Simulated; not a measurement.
Theory: DFT PBE, scalar-relativistic, plane waves, PAW. Settings: cutoff 420 eV, Γ-centred meshes spaced at most about 0.3 Å⁻¹ (2π included), Gaussian smearing. No spin polarisation.

These are static total energies at zero pressure.

Compare these two cells of Mg3Cd2S5, each relaxed at this level.

A.

```cif
data_structure
_symmetry_space_group_name_H-M 'I4/mmm'
_symmetry_Int_Tables_number 139
_cell_length_a 3.7848
_cell_length_b 3.7848
_cell_length_c 26.7775
_cell_angle_alpha 90.000
_cell_angle_beta 90.000
_cell_angle_gamma 90.000
_cell_volume 383.57
loop_
_atom_site_label
_atom_site_type_symbol
_atom_site_symmetry_multiplicity
_atom_site_Wyckoff_symbol
_atom_site_fract_x
_atom_site_fract_y
_atom_site_fract_z
_atom_site_occupancy
Mg1 Mg 2 b 0.50000 0.50000 0.00000 1
Mg2 Mg 4 e 0.50000 0.50000 0.20043 1
Cd1 Cd 4 e 0.50000 0.50000 0.39873 1
S1 S 2 a 0.00000 0.00000 0.00000 1
S2 S 4 e 0.50000 0.50000 0.10067 1
S3 S 4 e 0.00000 0.00000 0.20249 1
```

B.

```cif
data_structure
_symmetry_space_group_name_H-M 'I4/mmm'
_symmetry_Int_Tables_number 139
_cell_length_a 3.7807
_cell_length_b 3.7807
_cell_length_c 26.7885
_cell_angle_alpha 90.000
_cell_angle_beta 90.000
_cell_angle_gamma 90.000
_cell_volume 382.90
loop_
_atom_site_label
_atom_site_type_symbol
_atom_site_symmetry_multiplicity
_atom_site_Wyckoff_symbol
_atom_site_fract_x
_atom_site_fract_y
_atom_site_fract_z
_atom_site_occupancy
Mg1 Mg 4 e 0.50000 0.50000 0.09675 1
Mg2 Mg 2 a 0.00000 0.00000 0.00000 1
Cd1 Cd 4 e 0.00000 0.00000 0.19839 1
S1 S 4 e 0.50000 0.50000 0.19661 1
S2 S 4 e 0.50000 0.50000 0.40378 1
S3 S 2 b 0.50000 0.50000 0.00000 1
```

Problem. Which arrangement of the elements on these sites is preferred, and by what margin?

Solution. B is lower, by 7 meV/atom. The two share one framework of sites and differ in which element sits where. A has Mg and Cd ordered on rock salt sites, space group I4/mmm (No. 139), 19.2 Å³/atom and a gap of 0.87 eV on its mesh; B has Mg and Cd ordered on rock salt sites, space group I4/mmm (No. 139), 19.1 Å³/atom and a gap of 1.04 eV. Counting S atoms around Cd and Mg (those within 1.25 times the shortest such distance or 1.15 times the sum of covalent radii, 1.27 where that leaves under three), A and B both have Mg 6, Cd 6. In A, Mg on a site of symmetry 4/mmm has 6 S at 2.68–2.70 Å; Cd has 6 S at 2.68–2.71 Å; S on a site of symmetry 4/mmm is surrounded by 4 Mg at 2.68 Å and 2 Cd at 2.71 Å; 3 more sites not described. In B, Mg on a site of symmetry 4mm is surrounded by 6 S at 2.59–2.67 Å; Cd has 6 S at 2.67–2.81 Å; S on a site of symmetry 4mm has 5 Cd at 2.67–2.81 Å and 1 Mg at 2.67 Å; 3 more sites not described. Both come from invented guesses. Shaken at random and relaxed again, A came back. Shaken at random and relaxed again, B came back. The lowest form computed isn't among them: it has Mg and Cd ordered on zinc blende sites, space group I-4m2 (No. 119), 24.2 Å³/atom and lies 61 meV/atom below the best shown.

Kohn–Sham gaps at this level usually fall short of measured ones.
